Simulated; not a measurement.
Cu Kα1 powder pattern (kinematic, no thermal factors).
```json
{"2θ (°)": "31.92", "relative intensity": "100"}
{"2θ (°)": "36.97", "relative intensity": "36"}
{"2θ (°)": "37.05", "relative intensity": "71"}
{"2θ (°)": "53.34", "relative intensity": "47"}
{"2θ (°)": "53.40", "relative intensity": "23"}
{"2θ (°)": "63.46", "relative intensity": "15"}
{"2θ (°)": "63.57", "relative intensity": "30"}
{"2θ (°)": "66.72", "relative intensity": "23"}
{"2θ (°)": "78.70", "relative intensity": "4"}
{"2θ (°)": "78.90", "relative intensity": "7"}
{"2θ (°)": "87.53", "relative intensity": "13"}
{"2θ (°)": "87.63", "relative intensity": "7"}
```

The pattern is computed from a structure relaxed with DFT PBE, scalar-relativistic, plane waves, PAW. No spin polarisation. Its elements are O, Sr, Zr.

**Question.** Give the structure.

**Answer.** SrZrO2.
Space group P4/mmm (No. 123). a = 3.429 Å, b = 3.429 Å, c = 4.859 Å, α = 90.00°, β = 90.00°, γ = 90.00°
```tsv
atom	site	symmetry	x	y	z
Sr	1d	4/mmm	0.5000	0.5000	0.5000
Zr	1a	4/mmm	0.0000	0.0000	0.0000
O	1b	4/mmm	0.0000	0.0000	0.5000
O	1c	4/mmm	0.5000	0.5000	0.0000
```

A pattern alone doesn't exclude other cells with like lines; this is the one computed.

Another cell of SrZrO2 relaxed alike, in P4/mmm, lies 0.41 eV/atom lower, so this cell isn't the stable form at this level.

The cell was found from a structure generator's guess, not taken from experiment.

Wall times with 4 atoms in the input, where recorded: PBE single point, 60 s; PBE cell relaxation (2 runs), 66 s to 2.4 min each. They ran on one thread of Arm Neoverse V1. Launch command: `dft run input.yaml --threads 1 --pin off --max-ram 2560MiB --backend cpu --events-out ev --progress --plain --runs-dir out`. This isn't a like-for-like benchmark. The hosts were shared, and the program was a development build.
